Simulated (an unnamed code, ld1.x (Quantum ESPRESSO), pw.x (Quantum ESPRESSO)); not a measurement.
## From atom to crystal: TM potential for Cs

ld1.x (Quantum ESPRESSO) 7.5 input, shortened:

```
&input
   title='Cs', zed=55., rel=1, dft='PBE', iswitch=3,
   config='[Xe] 5d0 6s1 6p0'
 /
 &inputp
   pseudotype=2, tm=.true., lloc=0,
   nlcc=.true., new_core_ps=.true., rcore=2.40
 /
3
6P  2  1   0.00   0.00  3.90  3.90  0.0
5D  3  2   0.00   0.00  4.20  4.20  0.0
6S  1  0   1.00   0.00  4.20  4.20  0.0
 &test
   configts(1)='5d0 6s1 6p0'
 /
```

Atomic tests: cutoffs needed: 6 Ry and 6 Ry (the cutoffs (Ry, on a coarse ladder) from which the occupation-weighted sum of valence levels, in a spherical-Bessel basis at the reference potential, stays within 10 and 1 mRy of its value at 400 Ry); ghost test: ghost state, extra bound levels that the all-electron valence spectrum of the same l lacks: p at -36.8 eV; a true bound ghost makes a file unfit for plane-wave use (spherical-Bessel basis up to 400 Ry, 20 bohr box); largest excitation error: -7.3 meV (all-electron minus pseudo) for 5d1 6s0 6p0, out of 4 test configurations.

Crystal test: sc Cs in pw.x 7.5, no spin, 8³ k-points, Fermi–Dirac smearing 0.01 Ry, cutoffs 50/200 Ry. The reference is all-electron LAPW (unnamed code) with the same functional, mesh and smearing; V0 and B0 come from Birch–Murnaghan fits to the pressures at five volumes. Errors are pseudo minus all-electron; Δ is the rms difference of the E(V) curves that follow from these fits, minima aligned, over ±6 % about the mean V0. Mesh and smearing are coarse, so the numbers serve the comparison and aren't converged zero-temperature values; the lattice is a test structure that the element need not adopt.

All-electron: a0 = 5.034 Å (V0 = 127.56 Å³/atom), B0 = 1.4 GPa.

Q: How far does the potential miss the all-electron equation of state?

A: mean pressure error (GPa): -0.10. The pressure does not cross zero within the volumes sampled, so no fit is given. This is a poor potential for the solid. The pseudo pressure rises with volume over the whole range, a mechanical instability. Note: ghost state, extra bound levels that the all-electron valence spectrum of the same l lacks: p at -36.8 eV. A true bound ghost makes a file unfit for plane-wave use.

```tsv
V (Å³/atom)	P all-electron (GPa)	P pseudo (GPa)
121.191	0.08	-0.13
124.380	0.04	-0.11
127.569	-0.00	-0.09
130.758	-0.03	-0.08
133.947	-0.06	-0.07
```

Q: At the middle volume, how do free energy and pressure move when the wave cutoff is lowered (ecutrho kept at four times it)?

A:

| cutoff (Ry) | shift of F (meV/atom) | shift of P (GPa) |
| --- | --- | --- |
| 22 | +77.0 | -0.09 |
| 30 | +6.6 | -0.01 |
| 40 | +4.5 | +0.00 |

Input at the middle volume:

```
&control
  calculation='scf', prefix='x', pseudo_dir='./', outdir='./tmp', tstress=.true., disk_io='none'
/
&system
  ibrav=0, nat=1, ntyp=1, ecutwfc=50, ecutrho=200, nbnd=7,
  occupations='smearing', smearing='fd', degauss=0.01
/
&electrons
  conv_thr=1e-09, mixing_beta=0.4, electron_maxstep=70
/
ATOMIC_SPECIES
Cs 1.0 Cs.UPF
CELL_PARAMETERS angstrom
  5.03402132 0.00000000 0.00000000
  0.00000000 5.03402132 0.00000000
  0.00000000 0.00000000 5.03402132
ATOMIC_POSITIONS crystal
Cs 0.0000 0.0000 0.0000
K_POINTS automatic
8 8 8 0 0 0
```

```bash
pw.x < Cs.scf.in > Cs.scf.out
```

Lines of the output:

```
Message from routine setup:
     using ibrav=0 with symmetry is DISCOURAGED, use correct ibrav instead
     lattice parameter (alat)  =       9.5129  a.u.
     unit-cell volume          =     860.8783 (a.u.)^3
     number of electrons       =         1.00
     number of Kohn-Sham states=            7
     kinetic-energy cutoff     =      50.0000  Ry
     charge density cutoff     =     200.0000  Ry
     scf convergence threshold =      1.0E-09
     Exchange-correlation= PBE
     number of k points=    35  Fermi-Dirac smearing, width (Ry)=  0.0100
     iteration #  1     ecut=    50.00 Ry     beta= 0.40
     total energy              =     -14.36422718 Ry
     estimated scf accuracy    <       0.33433842 Ry
     iteration #  2     ecut=    50.00 Ry     beta= 0.40
     total energy              =     -14.27878975 Ry
     estimated scf accuracy    <       0.11104500 Ry
     iteration #  3     ecut=    50.00 Ry     beta= 0.40
     total energy              =     -14.28494692 Ry
     estimated scf accuracy    <       0.00007277 Ry
     iteration #  4     ecut=    50.00 Ry     beta= 0.40
     c_bands:  1 eigenvalues not converged
     total energy              =     -14.28495712 Ry
     estimated scf accuracy    <       0.00003752 Ry
     iteration #  5     ecut=    50.00 Ry     beta= 0.40
     c_bands:  1 eigenvalues not converged
     total energy              =     -14.28495923 Ry
     estimated scf accuracy    <       0.00000099 Ry
     iteration #  6     ecut=    50.00 Ry     beta= 0.40
     total energy              =     -14.28495929 Ry
     estimated scf accuracy    <       0.00000004 Ry
     iteration #  7     ecut=    50.00 Ry     beta= 0.40
     the Fermi energy is   -27.1727 ev
!    total energy              =     -14.28495929 Ry
     estimated scf accuracy    <          5.1E-11 Ry
     smearing contrib. (-TS)   =      -0.02683002 Ry
     The total energy is F=E-TS. E is the sum of the following terms:
     one-electron contribution =      -1.22876287 Ry
     hartree contribution      =       0.27916971 Ry
     xc contribution           =     -13.01027890 Ry
     ewald contribution        =      -0.29825722 Ry
     convergence has been achieved in   7 iterations
          total   stress  (Ry/bohr**3)                   (kbar)     P=       -0.92
     Message from routine punch:
     Nothing written, as per user request (disk_io='none')
```

The run at the middle volume (35 k-points, 7 iterations) took about 13 s on one core of a shared host (Neoverse-V1, 32 threads, 247 GiB, load 15).
